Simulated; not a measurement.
# Electric field gradients in Hf3N4 under strain

The cell is a structure deposited in the COD, relaxed with PBE at fixed cell and then changed (z stretched by 2 %, ions relaxed).

```
Hf N
1.0
    -3.35050    3.35050    3.41751
     3.35050   -3.35050    3.41751
     3.35050    3.35050   -3.41751
Hf N
6 8
Cartesian
  2.5358 0.0000 1.7088
  1.6752 2.4899 0.0000
  0.8147 0.0000 5.1263
  5.0257 0.8606 0.0000
  0.0000 1.6752 2.5631
  0.0000 5.0257 0.8544
  0.4461 0.4400 0.4471
  -1.2353 1.2291 4.6791
  -0.4461 2.9105 0.4471
  4.5858 -1.2291 1.2616
  0.4461 -0.4400 2.9704
  2.1152 2.1214 2.1559
  2.9044 0.4400 -0.4471
  1.2353 4.5796 -1.2616
```

Sites (sets of like atoms) are named by element and the number of their first atom in this list.

The numbers come from a DFT calculation (PBE, plane waves and PAW, scalar-relativistic, 420 eV cutoff, Γ-centred 6×6×6 k-points, Fermi–Dirac smearing 0.02 eV).

Conventions: |V_zz| ≥ |V_yy| ≥ |V_xx|, η = (V_xx − V_yy)/V_zz, C_Q = eQV_zz/h.

177Hf: I = 7/2, Q = 3365 mb; ¹⁴N: I = 1, Q = 20.44 mb. Nuclear quadrupole moments: year-2017 set (Pyykkö).

```json
{"site": "Hf1", "atoms (order as listed)": "1, 2, 3, 4", "first shell": "8 N at 2.21–2.48 Å", "V_xx, V_yy, V_zz (10²¹ V/m²)": "-9.53, -17.11, 26.6", "η": "0.28", "C_Q (MHz)": "2168"}
{"site": "Hf5", "atoms (order as listed)": "5, 6", "first shell": "8 N at 2.20–2.49 Å", "V_xx, V_yy, V_zz (10²¹ V/m²)": "-16.63, -16.63, 33.3", "η": "0.00", "C_Q (MHz)": "2706"}
{"site": "N", "atoms (order as listed)": "7, 8, 9, 10, 11, 12, …", "first shell": "6 Hf at 2.20–2.49 Å", "V_xx, V_yy, V_zz (10²¹ V/m²)": "-0.32, -0.65, 0.97", "η": "0.34", "C_Q (MHz)": "0.477"}
```

An axis of threefold or higher order runs through Hf5, so V_zz lies along it and η is zero.

Without spin–orbit coupling the gradients at and beside Hf can be off by some per cent, at some sites by more. With a gap of 1.0 eV on this mesh, small gradients can still move by 0.1 × 10²¹ V/m² or more as the k-mesh gets denser.

The run behind this (14 atoms in its input) took 72 s on 4 threads of Arm Neoverse V1, with a peak memory of 1.1 GiB. The command was `dft run input.yaml --threads 4 --pin off --max-ram 8192MiB --backend cpu --events-out ev --progress --plain --runs-dir out`. The host was shared, so the time is rough. The program was a development build.
